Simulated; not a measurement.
**Cu started in the widest void in rutile TiO2, 73 atoms, charge +1**

All numbers come from an electronic-structure code (PAW, plane waves, no spin–orbit coupling) at the single k point (¼, ¼, ¼) without its symmetry partners. The atoms were relaxed with PBEsol in a fixed cell; other functionals are single points on those atoms unless said otherwise. The valence top and gap of the host come from its small cell on a dense mesh, with the band extrema sought between the mesh points, lined up by the mean potential, PBEsol gap 1.87 eV, r²SCAN gap 2.24 eV. The charge correction uses an assumed dielectric constant of 100.

Cell: a = 9.183 Å, b = 9.183 Å, c = 8.817 Å, α = 90.00°, β = 90.00°, γ = 90.00°.

Nearest atoms after relaxation, from the placed atom (for vacancies from the middle of the vacant sites): O at 1.92 Å, O at 1.93 Å, O at 1.93 Å, O at 1.94 Å, Ti at 2.59 Å, Ti at 2.60 Å, Ti at 2.61 Å, Ti at 2.61 Å.

Chemical potentials μ are those of reference phases of the elements at zero temperature by the same functional (the usual solids, diamond for C, grey Sn, and the molecules H2, N2, O2, F2, Cl2, Br2 and S8).

| functional | E(defect) − E(host) − Σ nμ + q·E_VBM (eV) | monopole (eV) | alignment (eV) | formation energy at E_F = VBM (eV) | moment (μB) | wall time, shared host |
| --- | --- | --- | --- | --- | --- | --- |
| PBEsol | -0.11 | 0.02 | 0.29 | 0.20 | 0 (no spin) | 36 s on NVIDIA H100 (relaxation) |
| r²SCAN | -0.16 | 0.02 | 0.29 | 0.15 | 0 (no spin) | 7.4 s on NVIDIA H100 |

r²SCAN one-electron levels near the gap (the ten most localised at most), from the host's valence top, not corrected for the charge's images:

| level (eV) | spin | filling | atoms sharing it | element of the atom with most weight |
| --- | --- | --- | --- | --- |
| -0.22 | both | 2.00 | 44.6 | spread |
| -0.10 | both | 2.00 | 2.6 | Cu |
| 0.09 | both | 2.00 | 1.8 | Cu |
| 0.41 | both | 2.00 | 2.4 | Cu |
| 0.45 | both | 2.00 | 2.3 | Cu |
| 1.22 | both | 2.00 | 2.9 | Cu |
| 2.48 | both | 0.00 | 21.8 | Ti |
| 2.49 | both | 0.00 | 21.8 | Ti |
| 2.54 | both | 0.00 | 28.1 | spread |

All elements are taken at their own reference at once; growth conditions shift these energies, within the limits that competing phases set.

The runs had no spin; a d shell or close levels can favour a state with a moment.

One k point and a cell of this size can leave errors of several tenths of an eV in such numbers.

The occupied Cu-dominated levels fit Cu(I) with a filled 3d shell: the interstitial has given up its 4s electron, and the lowest empty states remain Ti 3d conduction states rather than a Cu 4s level in the gap. The highest filled Cu level, at 1.22 eV, lies near mid-gap and well above the other d levels. This probably reflects antibonding mixing with O 2p, strengthened by the short Cu–O contacts of 1.92 to 1.94 Å, which split the d shell strongly. Such a level could act as a hole trap and allow sub-gap excitation into the Ti 3d states, although its one-electron energy is not a charge-transition level.

Both functionals give a small positive formation energy with the Fermi level at the valence top. Because the defect is a donor in this charge state, that cost rises as the Fermi level moves up, so incorporation as Cu(I) is less favourable in n-type rutile. Whether copper prefers this void to a Ti site remains open.
